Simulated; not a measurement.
The elements of this relaxed trial crystal are hidden behind letters.

```
lattice vectors (Å)
   3.8637    0.0000    0.0000
  -1.9319    3.3461    0.0000
   0.0000    0.0000    9.7701
fractional positions
X 0.3333 0.6667 0.3515
X 0.6667 0.3333 0.6509
Z 0.0000 0.0000 0.0111
Q 0.6667 0.3333 0.8766
Q 0.0000 0.0000 0.2804
Q 0.3333 0.6667 0.5794
```

The calculation used DFT PBE, scalar-relativistic, plane waves, PAW. The final run on the 6-atom cell used 420 eV, a Γ-centred 12×12×4 mesh, 0.02 eV smearing and no spin polarisation.

```
Space group                                : P3m1 (No. 156)
Conventional cell                          : a = 3.864 Å, c = 9.770 Å
Volume per atom                            : 21.05 Å³
Density                                    : 4.83 g/cm³
Energy over the elements                   : −0.628 eV/atom
Gap on the 12×12×4 mesh of the 6-atom cell : 1.44 eV
```

Energies are uncorrected and count from the elements' standard states at the same level.

Question: X is an s-block element of period 2, Z is a d-block element of period 5 and Q is a p-block element of period 4. Which elements are they?

Answer: X = Be, Z = Cd, Q = Se, so the formula is Be2CdSe3. Density times volume gives a mean mass of 4.83 × 21.05/1.6605 = 61.2 u per atom, and this set has 61.2 u. Among the elements that the hints allow, noble gases aside, only these give it. Around Be on its first site lie 4 Se at 2.23–2.34 Å; Cd has 4 Se at 2.59–2.63 Å; Se on its first site is surrounded by 1 Be at 2.21 Å and 3 Cd at 2.59 Å; 3 more sites not described.

Kohn–Sham gaps at this level usually fall short of measured ones. A structure relaxed within its symmetry needn't be a true minimum. Another cell of the same search, in Cmc2_1, lies 86 meV/atom lower, so this cell isn't the stable form at this level.

Run times: 3 of the runs behind this (PBE cell relaxation; inputs of 6 to 12 atoms) needed 26 s to 8.3 min of wall time each, on one thread of Arm Neoverse V1. Launch command: `dft run input.yaml --threads 1 --pin off --max-ram 2560MiB --backend cpu --events-out ev --progress --plain --runs-dir out`. The hosts were shared, and the program was a development build.
